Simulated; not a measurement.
An input:

```yaml
crystal:
  lattice:
    - [0.0, 2.5039245356, 2.5039245356]
    - [2.5039245356, 0.0, 2.5039245356]
    - [2.5039245356, 2.5039245356, 0.0]
  atoms:
    - { symbol: Bi, position: [0.0, 0.0, 0.0] }
hamiltonian:
  xc: r2scan
  pseudopotentials:
    kind: paw_fr
    paw:
      Bi: "pseudopotentials/Bi.paw"
basis:
  ecutwfc: 500
  fft_grid_basis: typed
kpoints:
  mp_grid: { grid: [11, 11, 11], shift: [0, 0, 0] }
magnetization:
  noncollinear: true
  spin_orbit: true
scf:
  occupations: { method: fermi_dirac, width: 0.1 }
```

Output

```
Engine: dft, x86_64-unknown-linux-gnu
Pseudopotentials: kind: paw_fr
Pseudopotential: Bi, paw_fr, valence charge 15, recommended cutoff 500 eV (meta_gga) 
Functional definition: r2SCAN
  parameter k0 = 0.174
  parameter k1 = 0.065
  parameter a1 = 4.9479
  exchange = r2scan_x(k0 = k0, k1 = k1, a1 = a1)
  correlation = r2scan_c
non-collinear run that drives no moment, with spin-orbit: no starting moment large enough to seed its density (crystal.atoms[].spin), no starting occupations that ask for one, no magnetisation constraint and no magnetic field, so the semilocal B_xc is pinned to zero
Crystal: 1 atoms, lattice volume = 31.397 Å³
Basis set: ecut = 500 eV, 821 PW (Γ), exchange–correlation on 108×108×108 points (64 copies of the dense FFT grid, shifted against one another)
Bands: 24, of which v1, the nominal top of the filled ones, is band 15 counted from 1 (14 counted from 0)
Symmetry: 48 space group operations + 48 with time reversal
Magnetic group: BNS 225.117 (UNI 1619), of the structure as read, at distance tolerance 3.2e-5 Å
k-points: 56 of 1331
Projection manifold: j_resolved (fully-relativistic pseudo-atomic orbitals)
Non-local potential: Bi, projectors of the file, l = 0: 2, l = 1: 4, l = 2: 4, l = 3: 4
PAW form: soft (Blöchl's): semilocal exchange-correlation on the pseudo side does not see the compensation charge
PAW frozen core: Bi, regenerated for the run's functional (the file was generated under x = pbe(κ = 0.804, μ = 0.2195149727645171), c = pbe(β = 0.06672455060314922))
PAW one-centre angular grid: Bi, 590 points (default); XC on 285 of its mesh's 2899 points in the sphere
Initial density: superposition of atomic densities (chi_scale 0.1, normalization cell)
Initial wavefunctions: pseudopotential atomic-orbital guess
Functional: x = r2scan, c = r2scan; τ floored in thin density (d = 2e-4 eV/Å³)
iter 1 solved again at ethr=2.23e-5 eV; its pass at ethr=3.10e-3 eV (dr2=3.34e-3 eV) is discarded
SCF iter   1: F=—  HF=-12377.139889 eV  |F-HF|=—  |Δ(HF+E_count)|=         —  Δρ=3.54e-3  dr2=3.61e-3  dr2_τ=1.97e-5  dr2_m=0.00e0 (ungated)  ethr=2.23e-5  |M|=0.00e0 ∫|m|=0.00e0 μB  |m|>n=0.0e0 m-floor=0.0e0 τ_xc=0.0e0  β_m=0.30  ⟨swp⟩=2.4  Hψ=5371  notcnv=0
SCF iter   2: F=—  HF=-12377.143382 eV  |F-HF|=—  |Δ(HF+E_count)|=   3.49e-3  Δρ=2.82e-3  dr2=2.35e-3  dr2_τ=1.06e-5  dr2_m=0.00e0 (ungated)  ethr=2.23e-5  |M|=0.00e0 ∫|m|=0.00e0 μB  |m|>n=0.0e0 m-floor=0.0e0 τ_xc=0.0e0  β_m=0.63  ⟨swp⟩=1.5  Hψ=712  notcnv=0
SCF iter   3: F=—  HF=-12377.146663 eV  |F-HF|=—  |Δ(HF+E_count)|=   3.28e-3  Δρ=8.39e-4  dr2=2.69e-4  dr2_τ=8.40e-7  dr2_m=0.00e0 (ungated)  ethr=1.57e-5  |M|=0.00e0 ∫|m|=0.00e0 μB  |m|>n=0.0e0 m-floor=0.0e0 τ_xc=0.0e0  β_m=0.67  ⟨swp⟩=2.0  Hψ=835  notcnv=0
SCF iter   4: F=—  HF=-12377.146897 eV  |F-HF|=—  |Δ(HF+E_count)|=   2.33e-4  Δρ=2.90e-4  dr2=2.63e-5  dr2_τ=7.25e-8  dr2_m=0.00e0 (ungated)  ethr=1.80e-6  |M|=0.00e0 ∫|m|=0.00e0 μB  |m|>n=0.0e0 m-floor=0.0e0 τ_xc=0.0e0  β_m=0.84  ⟨swp⟩=3.0  Hψ=1083  notcnv=0
SCF iter   5: F=—  HF=-12377.146964 eV  |F-HF|=—  |Δ(HF+E_count)|=   6.75e-5  Δρ=8.97e-5  dr2=1.55e-6  dr2_τ=1.22e-8  dr2_m=0.00e0 (ungated)  ethr=1.75e-7  |M|=0.00e0 ∫|m|=0.00e0 μB  |m|>n=0.0e0 m-floor=0.0e0 τ_xc=0.0e0  β_m=0.77  ⟨swp⟩=3.0  Hψ=1138  notcnv=0
SCF iter   6: F=-12377.146964 eV  HF=-12377.146964 eV  |F-HF|=2.99e-8  |Δ(HF+E_count)|=   1.65e-7  Δρ=1.55e-5  dr2=5.73e-8  dr2_τ=4.12e-10  dr2_m=0.00e0 (ungated)  ethr=6.67e-10  |M|=0.00e0 ∫|m|=0.00e0 μB  |m|>n=0.0e0 m-floor=0.0e0 τ_xc=0.0e0  ⟨swp⟩=1.7  Hψ=2035  notcnv=0
SCF 1 converged in 6 iterations: F = -12377.146964 eV  dr2 = 5.73e-8
SCF converged after 6 iterations
Magnetization: |M| = 0.0000 μB,  M = (+0.0000, +0.0000, +0.0000) μB
Absolute magnetization: 0.0000 μB (∫|m|)
  site 0: m = (+0.0000, +0.0000, +0.0000) μB, |m| = 0.0000 μB  (R = 1.46 Å)
Free energy (F): -12377.146964 eV
Harris-Foulkes:  -12377.146964 eV  (|F-HF|=2.99e-8)
Internal energy: -12377.126349 eV  (E = F + TS)
E sigma→0 (E₀):  -12377.136657 eV
Entropy (-TS):   -0.020615 eV (-20.615 meV/atom)
Fermi energy:    11.451564 eV
--- Per-component energies (eV) ---
  E_band       = -92.057870
  E_kinetic    = 302.995732
  E_local      = -1411.521450  (includes V_loc(G=0)·N_el)
  E_nonlocal   = 561.977246
  E_hartree    = 448.772537
  E_xc         = -141.353527
  E_vxc        = -157.128334  (∫ρ·V_xc dr)
  E_paw        = -10655.715739  (= ΣΔE_a)
  E_vpaw       = -296.911501  (= ΣTr[D̂ρ^β])
  E_aug_tail   = -0.000245  (compensation charges beyond the density's cutoff)
  E_vtau       = 10.990282  (kinetic-family band-sum trace: ∫τ·v_τ [+ j·A + Jᵃ·Aᵃ] dr)
  E_ewald      = -1483.130500
  E_core_change = 0.849598  (= ΣΔE_core)
  E_smearing   = -0.020615  (= −TS)
  E_closure    = 0.000000  (closes the sum)
  Σ components = -12377.146964   (vs F -12377.146964, Δ=0.00e0)
```

Command:

```sh
dft run input.yaml --threads 1 --pin off --max-ram 3584MiB --backend cpu --events-out ev --progress --plain --runs-dir out
```

On 1 thread of Intel(R) Xeon(R) Platinum 8259CL CPU @ 2.50GHz (Skylake/Cascade Lake) (shared host) this took about 17 s of wall time and 17 s of CPU time.
